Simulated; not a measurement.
Method: DFT PBE, scalar-relativistic, plane waves, PAW. All cells share a 420 eV cutoff and Γ-centred k meshes spaced about 0.3 Å⁻¹ or finer (0.25 for metals, 2π included). No spin polarisation.

Temperature and zero-point effects are left out.

Two relaxed structures of Li2GeN:

A.

```
CELL_PARAMETERS angstrom
1.69484 -5.79813 0.00000
1.69484 5.79813 0.00000
0.00000 0.00000 5.28147
ATOMIC_POSITIONS crystal
Li 0.81837 0.18163 0.98738
Li 0.18163 0.81837 0.48738
Li 0.18163 0.81837 0.01262
Li 0.81837 0.18163 0.51262
Ge 0.53120 0.46880 0.25000
Ge 0.46880 0.53120 0.75000
N 0.68929 0.31071 0.25000
N 0.31071 0.68929 0.75000
```

B.

```
CELL_PARAMETERS angstrom
3.85106 0.00000 0.00000
-1.92553 3.33512 0.00000
0.00000 0.00000 7.50957
ATOMIC_POSITIONS crystal
Li 0.66667 0.33333 0.41565
Li 0.00000 0.00000 0.71483
Li 0.33333 0.66667 0.58435
Li 0.00000 0.00000 0.28517
Ge 0.66667 0.33333 0.93014
Ge 0.33333 0.66667 0.06986
N 0.66667 0.33333 0.67778
N 0.33333 0.66667 0.32222
```

Question: Which is lower in energy, and by how much?

Answer: A is lower, by 41 meV/atom. A has space group Cmcm (No. 63), 13.0 Å³/atom and no gap on its mesh; B has space group P-3m1 (No. 164), 12.1 Å³/atom and no gap. Counting Ge or Li atoms around N (for each partner element, those within 1.25 times its shortest distance or 1.15 times the sum of covalent radii, where it is the nearest in units of that sum or under 1.3; a plus sign parts groups by distance over the sum of covalent radii), A has N 7 and B has N 2+6. B holds Ge–Ge nets (shortest 2.46 Å); in A the shortest Ge–Ge distance is 2.74 Å, near bonding range too. The lower one is the more open, so pressure narrows the difference. Both come from trial cells of a structure search, whose lowest cell (P2_1/m, 12.6 Å³/atom) lies 16 meV/atom below the lower of the two.

The zero gap of P-3m1 may come from the functional, which often closes small gaps, or the cell may be a true semimetal. With atoms moved at random, A (by 16 meV/atom) fell into a lower structure and B came back. Some candidate types were left out of the draw beforehand, so a known form may be missing.

Wall times, where recorded: PBE cell relaxation (3 runs, 8 atoms), 49 s to 2.5 min each on one thread; PBE phonon run, 11 min on 3 threads. They ran on AMD EPYC 7R32 (Zen 2). Launch command of the longest: `dft run input.yaml --threads 3 --pin off --max-ram 7680MiB --backend cpu --events-out ev --progress --plain --runs-dir out`. The times give a sense of scale, and aren't a controlled comparison. The hosts were shared, so the times are rough. The program was a development build.
